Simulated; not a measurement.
## SrCo₂P₂ (ThCr2Si2-type structure)

The computed numbers are results of PBE with spin–orbit coupling (two-component spinors) in a plane-wave PAW code at 420 eV, Γ-centred 10×10×10 mesh, 0.05 eV Gaussian smearing; PAW files: the program's generated set soft_2.

```
Sr Co P
1.0
    -1.89344    1.89344    5.79424
     1.89344   -1.89344    5.79424
     1.89344    1.89344   -5.79424
Sr Co P
1 2 2
Direct
  0.00000 0.00000 0.00000
  0.75000 0.25000 0.50000
  0.25000 0.75000 0.50000
  0.34883 0.34883 0.00000
  0.65117 0.65117 0.00000
```

The start was a prototype's sites filled with these elements; the Crystallography Open Database holds the compound in this structure.

Starting moments: Co 1.5 μB on each such atom, all parallel. Spin axis [100] (Cartesian).

The run ends ferromagnetic, with site spin moments Co 0.38 μB.

The pressure at this geometry is 0.0 GPa.

**Question.** Which orbitals carry the states at the Fermi level, and how many states are there?

**Answer.** Within 0.1 eV of it: Co 3d 62 %, P 3p 31 % (shares among the projected shells). The density of states at the Fermi level is about 3.2 states/eV per cell, averaged over 0.3 eV.

Density of states (tetrahedra, averaged over 0.5 eV; states/eV per cell of 5 atoms; energy in eV from the Fermi level):

| E (eV) | DOS |
| --- | --- |
| -6.10 | 1.0 |
| -5.60 | 3.9 |
| -5.10 | 2.2 |
| -4.60 | 1.8 |
| -4.10 | 8.0 |
| -3.60 | 6.4 |
| -3.10 | 2.1 |
| -2.60 | 3.2 |
| -2.10 | 4.2 |
| -1.60 | 9.0 |
| -1.10 | 5.4 |
| -0.60 | 2.3 |
| -0.10 | 3.4 |
| 0.40 | 4.5 |
| 0.90 | 2.9 |
| 1.40 | 2.1 |
| 1.90 | 1.4 |
| 2.40 | 1.2 |
| 2.90 | 1.4 |
| 3.40 | 1.7 |

Site moments are of spin, integrated over Gaussian weights of 0.5 Å, which gives about a tenth less on f atoms than spheres do.

Cost: of two timed runs behind this (inputs of 5 atoms), the shorter needed 21 s of wall time and the longer 43 s, on 4 threads of AMD EPYC 9R45 (Zen 5). Among them: PBE single point with spin-orbit coupling, 43 s. Launch command: `dft run input.yaml --threads 4 --pin off --max-ram 7168MiB --backend cpu --events-out ev --progress --plain --runs-dir out`. The hosts were shared, so the times are rough. The program was a development build.
